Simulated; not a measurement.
All numbers below come from an electronic-structure code, DFT PBE, scalar-relativistic, plane waves, PAW. Settings: cutoff 420 eV, Γ-centred meshes spaced at most about 0.3 Å⁻¹ (2π included), Gaussian smearing. No spin polarisation.

All energies are static (0 K, no zero-point motion).

Compare these two cells of Y₂CdO₄, each relaxed at this level.

A. Space group P2/m (No. 10), monoclinic, a = 5.545 Å, b = 3.504 Å, c = 5.903 Å, β = 103.9°. Y on its first site has 6 O at 2.32–2.34 Å, 6 Y at 3.43–3.50 Å and 2 Cd at 3.53 Å; around Y on its second site lie 6 O at 2.22–2.28 Å and 4 Cd at 3.28 Å; around Cd lie 2 O at 2.21 Å, 4 O at 2.67 Å, 4 Y at 3.28 Å, 2 Cd at 3.50 Å and 2 Y at 3.53 Å; O on its first site is surrounded by 1 Cd at 2.21 Å and 3 Y at 2.28–2.34 Å; O on its second site has 3 Y at 2.22–2.32 Å and 2 Cd at 2.67 Å.

B. Space group P3m1 (No. 156), trigonal, a = 3.675 Å, c = 9.593 Å. Y on its first site is surrounded by 6 O at 2.34–2.38 Å; Y on its second site has 3 O at 2.12 Å and 2 O at 2.29–2.30 Å; Cd has 4 O at 2.23–2.24 Å; around O on its first site lie 3 Cd at 2.24 Å and 1 Y at 2.30 Å; O on its second site is surrounded by 4 Y at 2.29–2.38 Å; 2 more sites not described.

Question: Which form is favoured at zero pressure, and by what margin per atom?

Answer: B is lower, by 72 meV/atom. A has space group P2/m (No. 10), 15.9 Å³/atom and a gap of 2.34 eV on its mesh; B has space group P3m1 (No. 156), 16.0 Å³/atom and a gap of 1.95 eV. Counting O atoms around Cd and Y (those within 1.25 times the shortest such distance or 1.15 times the sum of covalent radii; a plus sign parts nearer from farther groups; a slash parts the counts of unlike sites), A has Y 6, Cd 2+4 and B has Y 5/6, Cd 4. Both come from invented guesses.

Kohn–Sham gaps at this level usually fall short of measured ones. Cells relaxed within their symmetry can be saddle points.
